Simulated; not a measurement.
The calculation used DFT PBE, scalar-relativistic, plane waves, PAW. Several structures of La2NbO3 were relaxed, and the powder pattern of one of them was computed from 10° to 70° in 2θ (λ = 1.5406 Å; lines under 1 % are left out).

Cu Kα1 powder pattern (kinematic, no thermal factors).
| 2θ (°) | relative intensity |
| --- | --- |
| 27.14 | 7 |
| 28.55 | 74 |
| 28.80 | 100 |
| 33.30 | 54 |
| 38.77 | 15 |
| 39.80 | 8 |
| 39.99 | 54 |
| 43.48 | 39 |
| 47.65 | 36 |
| 48.84 | 12 |
| 55.70 | 16 |
| 55.98 | 24 |
| 56.49 | 13 |
| 59.10 | 7 |
| 63.30 | 1 |
| 63.77 | 13 |
| 64.04 | 28 |
| 64.17 | 21 |
| 66.21 | 2 |
| 66.72 | 16 |

Question: Which structure gives it?
A.

Space group P6/mmm (No. 191). a = 6.440 Å, b = 6.440 Å, c = 3.252 Å, α = 90.00°, β = 90.00°, γ = 120.00°
| atom | site | symmetry | x | y | z |
| --- | --- | --- | --- | --- | --- |
| La | 2c | -6m2 | 0.3333 | 0.6667 | 0.0000 |
| Nb | 1a | 6/mmm | 0.0000 | 0.0000 | 0.0000 |
| O | 3g | mmm | 0.5000 | 0.0000 | 0.5000 |

B.

Space group R-3m:H (No. 166). a = 5.707 Å, b = 5.707 Å, c = 10.155 Å, α = 90.00°, β = 90.00°, γ = 120.00°
```
atom  site  symmetry       x       y       z
  La    6c        3m  0.3333  0.6667  0.4948
  Nb    3b       -3m  0.3333  0.6667  0.1667
   O    9e      .2/m  0.0000  0.5000  0.0000
```

C.

Space group P-4m2 (No. 115). a = 3.282 Å, b = 3.282 Å, c = 9.372 Å, α = 90.00°, β = 90.00°, γ = 90.00°
```tsv
atom	site	symmetry	x	y	z
La	2g	2mm.	0.0000	0.5000	0.6724
Nb	1a	-4m2	0.0000	0.0000	0.0000
O	1b	-4m2	0.5000	0.5000	0.0000
O	2g	2mm.	0.0000	0.5000	0.3989
```

Answer: C. Its strongest line, at 2θ = 28.80°, has d = λ/(2 sin θ) = 3.098 Å and is the (1 0 1) reflection of the conventional P-4m2 cell with a = 3.282 Å, c = 9.372 Å. The others have their strongest lines at 27.7° (A); 41.3° (B).

The cells needn't be stable.
